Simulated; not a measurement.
# Calculated gradients around a point defect for CaF2 with Li replacing Ca

Defect: Li replacing Ca, cell charge -1, 24 atoms; a supercell of CaF2 (fluorite type, Fm-3m) built from a computed structure from the Materials Project (it need not be an observed phase), with the ions relaxed around the defect (PBE).

```cif
data_LiCa7F16
_symmetry_space_group_name_H-M 'Fm-3m'
_symmetry_Int_Tables_number 225
_cell_length_a 11.0321
_cell_length_b 11.0321
_cell_length_c 11.0321
_cell_angle_alpha 90.000
_cell_angle_beta 90.000
_cell_angle_gamma 90.000
loop_
_atom_site_label
_atom_site_type_symbol
_atom_site_symmetry_multiplicity
_atom_site_Wyckoff_symbol
_atom_site_fract_x
_atom_site_fract_y
_atom_site_fract_z
Li Li 4 a 0.0000 0.0000 0.0000
Ca2 Ca 24 d 0.2500 0.2500 0.0000
Ca8 Ca 4 b 0.5000 0.5000 0.5000
F9 F 32 f 0.3767 0.3767 0.3767
F12 F 32 f 0.8718 0.6282 0.6282
```

One atom of each set is listed; the run and its k-mesh use a cell of 24 atoms with edges of 7.80, 7.80, 7.80 Å.

All values are calculated (DFT, r2SCAN, plane waves and PAW, scalar-relativistic, 500 eV cutoff, Γ-centred 3×3×3 k-points, Fermi–Dirac smearing 0.01 eV, cell charge -1), not measured.

Conventions: |V_zz| ≥ |V_yy| ≥ |V_xx|, η = (V_xx − V_yy)/V_zz, C_Q = eQV_zz/h.

Moments used: Q(7Li) = -40.10 mb; Q(43Ca) = -40.80 mb. A dash for C_Q marks nuclei without such a moment.

Q: What gradients do the nuclei at and around the defect feel?

A: The run is not spin-polarised.

```
site  atoms alike  distance (Å)  V_zz (10²¹ V/m²)     η  C_Q (MHz)
  Li            1          0.00              0.00     –          0
 F12            8          2.45             -0.43  0.00          –
 Ca2            6          3.90              0.79  0.59     -0.777
  F9            8          4.58             -0.12  0.00          –
 Ca8            1          5.52              0.00     –          0
```

In the pure host every site is cubic and has no gradient, so all of these come from the defect and its images.

The impurity has 8 F at 2.45 Å.

The defect repeats with the cell of 24 atoms, so it feels its images. Ca2, F9 and Ca8 lie about as near to a second image as to the first, so V_zz and η there (zeros too) aren't those beside a lone defect. The relaxation keeps the site symmetry m-3m of the start, so the impurity can't leave its site; a start off the site could end lower. A uniform background compensates the cell's charge. The cell keeps the host's lattice, and with the defect in it the r2SCAN pressure is -6 GPa (in a charged cell this depends on the convention for the mean potential).

The run behind this (24 atoms in its input) took 32 s of wall time on one thread of Arm Neoverse V2. Command: `dft run input.yaml --threads 1 --pin off --max-ram 2560MiB --backend cpu --events-out ev --progress --plain --runs-dir out`. The machine was shared, so the time is rough. The program was a development build.
